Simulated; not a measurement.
An input:

```yaml
crystal:
  lattice:
    - [0.0, 3.5454148505, 3.5454148505]
    - [3.5454148505, 0.0, 3.5454148505]
    - [3.5454148505, 3.5454148505, 0.0]
  atoms:
    - { symbol: "Y", position: [0.125, 0.125, 0.125] }
    - { symbol: "Y", position: [0.875, 0.875, 0.875] }
hamiltonian:
  xc: pbe
  pseudopotentials:
    kind: paw_fr
    paw:
      "Y": "pseudopotentials/Y.paw"
basis:
  ecutwfc: 420
  fft_grid_basis: typed
kpoints:
  mp_grid: { grid: [8, 8, 8], shift: [0, 0, 0] }
magnetization:
  noncollinear: true
  spin_orbit: true
scf:
  occupations: { method: fermi_dirac, width: 0.1 }
```

Output

```
Engine: dft, x86_64-unknown-linux-gnu
Pseudopotentials: kind: paw_fr
Pseudopotential: Y, paw_fr, valence charge 11, recommended cutoff 420 eV (normal) 
Functional definition: PBE
  parameter kappa = 0.804
  parameter beta = 0.06672455060314922
  exchange = pbe_x(kappa = kappa, mu = beta*pi^2/3)
  correlation = pbe_c(beta = beta)
non-collinear run that drives no moment, with spin-orbit: no starting moment large enough to seed its density (crystal.atoms[].spin), no starting occupations that ask for one, no magnetisation constraint and no magnetic field, so the semilocal B_xc is pinned to zero
Crystal: 2 atoms, lattice volume = 89.131 Å³
Basis set: ecut = 420 eV, 1807 PW (Γ)
Bands: 30, of which v1, the nominal top of the filled ones, is band 22 counted from 1 (21 counted from 0)
Symmetry: 48 space group operations + 48 with time reversal
Magnetic group: BNS 227.129 (UNI 1631), of the structure as read, at distance tolerance 4.5e-5 Å
k-points: 29 of 512
Projection manifold: j_resolved (fully-relativistic pseudo-atomic orbitals)
Non-local potential: Y, projectors of the file, l = 0: 3, l = 1: 4, l = 2: 4, l = 3: 2
PAW form: soft (Blöchl's): semilocal exchange-correlation on the pseudo side does not see the compensation charge
PAW one-centre angular grid: Y, 590 points (default); XC on 64 Gauss nodes
Initial density: superposition of atomic densities (chi_scale 0.1, normalization cell)
Initial wavefunctions: pseudopotential atomic-orbital guess
Functional: x = pbe(κ = 0.804, μ = 0.2195149727645171), c = pbe(β = 0.06672455060314922)
SCF iter   1: F=—  HF=-7694.891461 eV  |F-HF|=—  |Δ(HF+E_count)|=         —  Δρ=7.95e-3  dr2=2.98e-2  dr2_m=0.00e0 (ungated)  ethr=3.10e-3  |M|=0.00e0 ∫|m|=0.00e0 μB  |m|>n=0.0e0 m-floor=0.0e0 τ_xc=0.0e0  β_m=0.30  ⟨swp⟩=7.2  Hψ=4910  notcnv=0
automatic band count: the SCF goes on with 38 bands, as 30 were too few: the levels above may hold too much charge
spin=Noncollinear: Kerker preconditioning applied to the charge; magnetization (m_x, m_y, m_z) channels mix plain (no charge-response kernel on spin).
SCF iter   2: F=—  HF=-7694.892850 eV  |F-HF|=—  |Δ(HF+E_count)|=   1.39e-3  Δρ=5.77e-3  dr2=1.79e-2  dr2_m=0.00e0 (ungated)  ethr=1.35e-4  |M|=0.00e0 ∫|m|=0.00e0 μB  |m|>n=0.0e0 m-floor=0.0e0 τ_xc=0.0e0  β_m=0.65  ⟨swp⟩=1.0  Hψ=667  notcnv=0  defer=2
SCF iter   3: F=—  HF=-7694.892149 eV  |F-HF|=—  |Δ(HF+E_count)|=   7.02e-4  Δρ=1.02e-3  dr2=9.75e-4  dr2_m=0.00e0 (ungated)  ethr=8.14e-5  |M|=0.00e0 ∫|m|=0.00e0 μB  |m|>n=0.0e0 m-floor=0.0e0 τ_xc=0.0e0  β_m=0.65  ⟨swp⟩=3.0  Hψ=890  notcnv=0  defer=2
SCF iter   4: F=—  HF=-7694.892537 eV  |F-HF|=—  |Δ(HF+E_count)|=   3.89e-4  Δρ=5.58e-4  dr2=3.13e-4  dr2_m=0.00e0 (ungated)  ethr=4.43e-6  |M|=0.00e0 ∫|m|=0.00e0 μB  |m|>n=0.0e0 m-floor=0.0e0 τ_xc=0.0e0  β_m=0.82  ⟨swp⟩=1.1  Hψ=547  notcnv=0  defer=2
SCF iter   5: F=—  HF=-7694.892694 eV  |F-HF|=—  |Δ(HF+E_count)|=   1.56e-4  Δρ=5.74e-5  dr2=2.05e-6  dr2_m=0.00e0 (ungated)  ethr=1.42e-6  |M|=0.00e0 ∫|m|=0.00e0 μB  |m|>n=0.0e0 m-floor=0.0e0 τ_xc=0.0e0  β_m=0.91  ⟨swp⟩=2.7  Hψ=805  notcnv=0  defer=2
SCF iter   6: F=—  HF=-7694.892647 eV  |F-HF|=—  |Δ(HF+E_count)|=   4.68e-5  Δρ=1.16e-5  dr2=9.33e-8  dr2_m=0.00e0 (ungated)  ethr=4.55e-10  |M|=0.00e0 ∫|m|=0.00e0 μB  |m|>n=0.0e0 m-floor=0.0e0 τ_xc=0.0e0  β_m=0.96  ⟨swp⟩=1.0  Hψ=1542  notcnv=0
SCF iter   7: F=-7694.892647 eV  HF=-7694.892647 eV  |F-HF|=5.21e-9  |Δ(HF+E_count)|=   1.68e-7  Δρ=2.60e-6  dr2=6.55e-9  dr2_m=0.00e0 (ungated)  ethr=4.24e-10  |M|=0.00e0 ∫|m|=0.00e0 μB  |m|>n=0.0e0 m-floor=0.0e0 τ_xc=0.0e0  ⟨swp⟩=1.0  Hψ=1325  notcnv=0
SCF 1 converged in 7 iterations: F = -7694.892647 eV  dr2 = 6.55e-9
SCF converged after 7 iterations
Magnetization: |M| = 0.0000 μB,  M = (+0.0000, +0.0000, +0.0000) μB
Absolute magnetization: 0.0000 μB (∫|m|)
  site 0: m = (+0.0000, +0.0000, +0.0000) μB, |m| = 0.0000 μB  (R = 1.27 Å)
  site 1: m = (+0.0000, +0.0000, +0.0000) μB, |m| = 0.0000 μB  (R = 1.27 Å)
Free energy (F): -7694.892647 eV
Harris-Foulkes:  -7694.892647 eV  (|F-HF|=5.21e-9)
Internal energy: -7694.746519 eV  (E = F + TS)
E sigma→0 (E₀):  -7694.819583 eV
Entropy (-TS):   -0.146128 eV (-73.064 meV/atom)
Fermi energy:    5.970476 eV
--- Per-component energies (eV) ---
  E_band       = -325.523971
  E_kinetic    = 609.634313
  E_local      = -1637.494279  (includes V_loc(G=0)·N_el)
  E_nonlocal   = 102.140780
  E_hartree    = 550.805398
  E_xc         = -343.752628
  E_vxc        = -394.373587  (∫ρ·V_xc dr)
  E_paw        = -5652.437287  (= ΣΔE_a)
  E_vpaw       = -107.040357  (= ΣTr[D̂ρ^β])
  E_aug_tail   = 0.000006  (compensation charges beyond the density's cutoff)
  E_ewald      = -1323.642822
  E_smearing   = -0.146128  (= −TS)
  E_closure    = 0.000000  (closes the sum)
  Σ components = -7694.892647   (vs F -7694.892647, Δ=0.00e0)
```

The run behind this (2 atoms in its input) took 17 s on one thread (processor not recorded). The program was a development build.
